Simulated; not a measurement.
# Stiffness of YbS from strained cells

```yaml
crystal:
  lattice:
    - [0.00000, 2.79035, 2.79035]
    - [2.79035, 0.00000, 2.79035]
    - [2.79035, 2.79035, 0.00000]
  atoms:
    - { symbol: Yb, position: [0.00000, 0.00000, 0.00000] }
    - { symbol: S, position: [0.50000, 0.50000, 0.50000] }
```

Atom numbers follow the list: Yb1, S2.

The structure comes from a relaxation in the same program, started in the rocksalt type, and has space group Fm-3m. Whether it is a known phase or the ground state wasn't checked.

Semilocal functionals without a Hubbard term describe localised f shells poorly; where the shell is localised, the real material differs.

Spin–orbit coupling is left out, though it moves levels of the heavy atoms by tenths of an eV or more.

Theory: DFT, PBE, all-electron LAPW, scalar-relativistic.

The runs use a Γ-centred 13×13×13 k mesh, Fermi–Dirac smearing of 0.08 eV, basis error target 1 meV/atom, no spin polarisation.

The unstrained cell is at 0.06 GPa. Large strains and very small stresses are left out. Each strain is applied once, with fractional coordinates held (clamped ions), and σ below is the change of stress, positive in tension. One finite strain gives stress–strain coefficients at this pressure with an error of the order of the strain times third-order constants, a few per cent for each per cent of strain. In a metal the k mesh adds noise of tens of per cent to soft shears.

Task: Estimate the stiffness probed by this change, and the stress that it gives: xy engineering shear strain of +1 %.

Result: σxy = 0.38 GPa and γxy = 2εxy = 0.0100, so C44 (clamped ions) = σxy/γxy = 38 GPa.

Task: With z strained by -1.5 % at fixed volume, the run gives σzz − σxx = -3.54 GPa and εzz − εxx = -0.0226. Which stiffness follows?

Result: C11 − C12 = (σzz − σxx)/(εzz − εxx) = 157 GPa.

Task: Scaling the volume by 0.9750 and 1.0250 gives 1.72 GPa and -1.39 GPa. Combine this with the best C11 − C12 to estimate C11 and C12.

Result: B = −ΔP/Δln V = 62.1 GPa = (C11 + 2 C12)/3; with C11 − C12 = 156.9 GPa, C11 = B + (2/3)(C11 − C12) = 167 GPa and C12 = B − (C11 − C12)/3 = 10 GPa.

Run times: 5 timed runs behind this (inputs of 2 atoms) took 38 s to 2.7 min of wall time each (median 60 s), on one thread of Arm Neoverse V1 (where recorded). Some hosts were shared, and the program was a development build.
